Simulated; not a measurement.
NaFeO2-type NaLuSe2: what the numbers say

The computed numbers are results of PBE, scalar-relativistic (no spin polarisation) in a plane-wave PAW code at 420 eV, 10×10×10 k-mesh, Gaussian smearing of 0.05 eV. The datasets are the program's generated set soft_2.

The start was a prototype's sites filled with these elements, not a measured cell.

The relaxed structure (symmetry read at 0.01 Å). The structure is trigonal, space group R-3m (No. 166). The conventional cell has a = 4.069 Å, b = 4.069 Å, c = 21.007 Å, α = 90.00°, β = 90.00°, γ = 120.00°. Na (site symmetry -3m) is surrounded by 6 Se at 3.03 Å. Lu (site symmetry -3m) has 6 Se at 2.83 Å as nearest neighbours. Se (site symmetry 3m) is surrounded by 3 Lu at 2.83 Å and 3 Na at 3.03 Å. (Shells end 15 % past the nearest neighbour.)

Should it be a metal or an insulator?

Formal charges Na⁺, Lu³⁺, Se²⁻ balance and leave closed shells on every ion, so a band insulator is expected, and the gap is 1.92 eV.

What kind of gap is it?

It is indirect: 1.92 eV, against 2.87 eV for the smallest direct gap. Within 0.6 eV of the edges the projected states are 94 % Se 4p at the top of the valence band and 82 % Lu 5d at the bottom of the conduction band. The lowest excitation takes an electron from Se back to Lu, as in polar semiconductors.

What fixes the bond lengths?

Shannon's ionic radii give a check on the bond lengths: Na⁺ with 6 neighbours 1.02 Å + Se²⁻ 1.98 Å = 3.00 Å against a computed mean of 3.03 Å; Lu³⁺ with 6 neighbours 0.86 Å + Se²⁻ 1.98 Å = 2.84 Å against a computed mean of 2.83 Å. Sums and bonds agree within 3 %, so ion sizes set the bond lengths.

How ionic is it?

Bader charges against formal ones: Na +0.85 (+1), Lu +1.85 (+3), Se −1.35 (−2). The cations give up 67 % of the formal charge; Bader charges stay under formal ones because the anions' density reaches into the cations' basins.

How stiff is it, in energy terms?

B0·V0 = 39.3 GPa × 25.10 Å³ = 6.15 eV/atom sets the scale: near the minimum ΔE ≈ ½ B0 V0 x², with x = V/V0 − 1, and a pressure of 0.4 GPa squeezes the volume by about 1 %. At the ends of the curve: x = −5.5 % predicts 9.3 meV/atom and the run gives 10.3; x = +10.0 % predicts 30.7 meV/atom and the run gives 25.8. The lopsidedness is anharmonic: atoms resist being pushed together more than being pulled apart.

All results together:

```
Volume                                                : 25.10 Å³/atom
Band gap                                              : 1.92 eV
Smallest direct gap                                   : 2.87 eV
Bader charges                                         : Na 0.85; Lu 1.85; Se -1.35 e
f electrons (orthogonalised atomic orbitals)          : Lu 14.00
Formation energy from the elements (0 K, uncorrected) : -1.66 eV/atom
Bulk modulus (Birch–Murnaghan)                        : 39 GPa
Pressure derivative B0′                               : 4.6
```

Kohn–Sham gaps of semilocal functionals lie under measured ones, often by a third or more. Spin–orbit coupling, which matters for such heavy elements, is left out.

Wall times with 4 atoms in the input, where recorded: PBE fixed-volume relaxation (7 runs), 57 to 76 s each; PBE single point, 80 s. They ran on 2 threads of Arm Neoverse V2. Launch command: `dft run input.yaml --threads 2 --pin off --max-ram 2662MiB --backend cpu --events-out ev --progress --plain --runs-dir out`. The times give a sense of scale, and aren't a controlled comparison. The hosts were shared with other jobs. The program was a development build.
